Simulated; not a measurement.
# Al in Co(0001), 2x2: scattering by a point defect, part 2 of 4

Aim: the resistance that Al in Co(0001), 2x2 adds to the host.

unnamed code; plane-wave DFT, PBE, PAW files, collinear spin; ballistic transport by layer matching (Landauer), zero bias; PAW set soft_1 (the session's first sound run).

So far. Step 2 (Transmission at ideal sites): Transmission over k1 and k2. At 0.0000 eV from the Fermi level, spin down.

**2. Transmission at ideal sites (continued)**

Open channels over k1 and k2. At 0.0000 eV from the Fermi level, spin down.

Values, 12 rows by 12 columns:
```
 4.0  4.0  4.0  4.0  4.0  4.0  4.0  4.0  6.0  4.0  4.0  6.0
 4.0  4.0  5.0  5.0  5.0  5.0  5.0  4.0  4.0  4.0  7.0  4.0
 4.0  4.0  5.0  5.0  5.0  5.0  5.0  5.0  4.0  4.0  4.0  4.0
 4.0  4.0  5.0  5.0  7.0  7.0  7.0  5.0  5.0  4.0  4.0  6.0
 4.0  4.0  5.0  5.0  7.0 11.0 11.0  7.0  5.0  5.0  4.0  4.0
 4.0  4.0  5.0  5.0  7.0 11.0 11.0 11.0  7.0  5.0  5.0  4.0
 4.0  4.0  4.0  5.0  5.0  7.0 11.0 11.0  7.0  5.0  5.0  4.0
 4.0  6.0  4.0  4.0  5.0  5.0  7.0  7.0  7.0  5.0  5.0  4.0
 4.0  4.0  4.0  4.0  4.0  5.0  5.0  5.0  5.0  5.0  5.0  4.0
 4.0  4.0  7.0  4.0  4.0  4.0  5.0  5.0  5.0  5.0  5.0  4.0
 4.0  6.0  4.0  4.0  6.0  4.0  4.0  4.0  4.0  4.0  4.0  4.0
 4.0  4.0  4.0  4.0  4.0  4.0  4.0  4.0  4.0  4.0  4.0  4.0
```
Columns: k1 (b1) from -0.5 to 0.417; rows upwards: k2 (b2) from -0.5 to 0.417.

Spin density in the ca plane at fractional y = 0.333, with atoms of Co and Al within 0.2 Å of it.

Ten even steps from '0' (0.0 e/Å³) to '9' (5.0 e/Å³), each cell a mean:
```
00000000000000000000000000000000000000000000
00000000000000000000000000000000000000000000
00000000000000000000000000000000000000000000
01551000000004610000000036100000000372000000
01661000000005710000000037200000000383000000
00110000000001100000000001000000000010000000
00000000000000000000000000000000000000000000
00000000000000000000000000000000000000000000
00000000000000000000000000000000000000000000
00220000000002200000000000000000000121000000
01781000000006820000000000000000000493000000
00330000000002310000000000000000000141000000
00000000000000000000000000000000000000000000
```
Columns run along c (16.0 Å, from fractional 0.26 to 0.74 of the cell), rows up along a (5.0 Å). Atoms in or near the plane, at fractional coordinates: Co at (0.28, 0.17), Co at (0.28, 0.67), Co at (0.41, 0.17), Co at (0.41, 0.67), Al at (0.53, 0.17), Co at (0.53, 0.67), Co at (0.66, 0.17), Co at (0.66, 0.67).

Valence density in the ca plane at fractional y = 0.333, with atoms of Co and Al within 0.2 Å of it. It is the smooth field of the valence electrons, not physical close to the nuclei.

Ten steps, logarithmic in the rise over the least value, from '0' (0 e/Å³) to '9' (41 e/Å³), each cell a mean:
```
00110012321001110123210000001133100111001331
01111012321011110123210111101132100111001221
12442111111124431111111245311111111353111111
15885100100148962101101479621011013797310110
15996200000148962100001489721000013797310000
13553111111125531111111245411111112454111111
01111011221011110112210111111122101111101221
00110012321001100123210000001233100111001331
11221111221012211112210000001122111222111221
14674111111136741111110000000111112575211111
15996200000149962100000000000010013897310000
14774101110137752111100000000111013686210110
11332111111113321111110000000111111232111111
```
Columns run along c (16.0 Å, from fractional 0.26 to 0.74 of the cell), rows up along a (5.0 Å). Atoms in or near the plane, at fractional coordinates: Co at (0.28, 0.17), Co at (0.28, 0.67), Co at (0.41, 0.17), Co at (0.41, 0.67), Al at (0.53, 0.17), Co at (0.53, 0.67), Co at (0.66, 0.17), Co at (0.66, 0.67).

Electrostatic potential energy in the ca plane at fractional y = 0.333, with atoms of Co and Al within 0.2 Å of it. With pseudopotentials it is smooth inside the atoms' cores, unlike the true potential.

Values in eV, 7 rows by 16 columns, each cell a mean:
```
 17  16   9   1  17  16  10   0  16  14  11  -1  17  15  12  -2
 -3 -11  16  14  -1 -13  15  14   1 -14  15  14   3 -15  15  13
-10 -19  17  18  -8 -21  16  18  -6 -22  16  18  -4 -24  15  18
 13   9  11   5  13   8  12   5  13   7  13   4  14   7  14   3
 10   6  12   7  11   5  12   6  13   9  12   5  13   3  14   4
-11 -20  17  18  -9 -21  16  17   9  12  15  18  -5 -24  15  18
  0  -8  15  14   2  -9  15  13  10   7  14  13   5 -12  15  13
```
Columns run along c (16.0 Å, from fractional 0.26 to 0.74 of the cell; values clipped at the 3rd and 97th percentile), rows up along a (5.0 Å). Atoms in or near the plane, at fractional coordinates: Co at (0.28, 0.17), Co at (0.28, 0.67), Co at (0.41, 0.17), Co at (0.41, 0.67), Al at (0.53, 0.17), Co at (0.53, 0.67), Co at (0.66, 0.17), Co at (0.66, 0.67).

Nearest the Fermi level spin up passes 2.10 of 2.33 channels of the lower lead and spin down 2.76 of 5.01.

**3. Resistance at ideal sites**

This step: plane-wave DFT, PBE, PAW files, collinear spin; ballistic transport by layer matching (Landauer), zero bias; area resistance of the defect plane and resistivity an atomic per cent; PAW set soft_1.

Numbers from this step:

```yaml
area_resistance: 0.2152 fΩ m²
t_over_the_leads_mean_channel_count: 0.6523
spin_asymmetry_gamma: 0.5340 (R down - R up) / (R down + R up)
resistivity_per_at_scaled_from_this_dense_plane_with_the_factor_3_over_4_for_isotropic_scattering: 3.158 µΩ cm
```

Averaged over the energies near the Fermi level, 65.2 % of the channels pass, which makes 0.215 fΩ m².

By hand, with means over the energies near the Fermi level: RA per spin = A (h/e²)(1/T − ½[1/N₁ + 1/N₂]); spin up: 21.74×10⁻²⁰ m² × 25 813 Ω × (1/2.078 − ½[1/2.319 + 1/2.319]) = 0.281 fΩ m²; spin down: 21.74×10⁻²⁰ m² × 25 813 Ω × (1/2.782 − ½[1/5.132 + 1/5.132]) = 0.924 fΩ m². The spins conduct in parallel, so 1/RA = 1/0.281 + 1/0.924 and RA = 0.215 fΩ m²; γ = (0.924 − 0.281)/(0.924 + 0.281) = 0.53.

Wall times in the study that this comes from, which may hold more runs than are used here (PBE, spin-polarised, AlCo63, 64 atoms, k-mesh 5×5×1, cutoff 420 eV), all on 4 threads of Arm Neoverse V1, shared host:

| run | runs | wall time |
| --- | --- | --- |
| SCF and transmission | 2 | 21 to 23 min each |
| relaxation of atoms | 1 | 35 min |

[end of part 2 of 4]

[Logs are printed without paths, hosts, clocks, repeated set-up lines and the standing remarks that a program may print on its own settings, such as how far it seeks lower states.]

[Hosts, paths, dates, database ids (printed as entryN), source tags and the programs' standing remarks are cut or masked in the printed files.]
